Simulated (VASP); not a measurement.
**Pd: single point with r2SCAN**

Pd:

```
Pd
1.0
     1.38127    0.79748    2.25184
    -1.38127    0.79748    2.25184
     0.00000   -1.59496    2.25184
Pd
1
Direct
  0.00000 0.00000 0.00000
```

The cell was built by a generator and needn't be a form met in nature.

```json
{
 "Program": "VASP 6.6.1",
 "Task": "single point",
 "Functional": "r2SCAN",
 "Potentials or basis": "VASP PAW PBE potentials, release 64 (Pd)",
 "Cutoff": "520 eV",
 "k mesh": "9 × 9 × 9",
 "Occupations": "gaussian, width 0.1 eV",
 "Spin": "no spin polarisation"
}
```

| Property | Result |
| --- | --- |
| Pressure | 0.6 GPa |
| Band gap on the k mesh | none (metal or under the smearing width) |

Stress tensor (GPa, compression positive):
```
0.57 0.00 0.00
0.00 0.57 0.00
0.00 0.00 0.77
```

Levels at points of the mesh, in eV from the Fermi level:
```csv
k point,band 2,band 3,band 4,band 5,band 6,band 7,band 8,band 9
"(0.00, 0.00, 0.00)",-2.84,-2.84,-2.83,-1.26,-1.26,18.08,22.43,23.01
```

Wall time 20 s on 1 thread of Intel(R) Xeon(R) 6975P-C (Granite Rapids), with other jobs on the host, peak memory 0.15 GiB.

Caveat: the PAW data sets were made with another functional, which shifts forces and pressure a little.
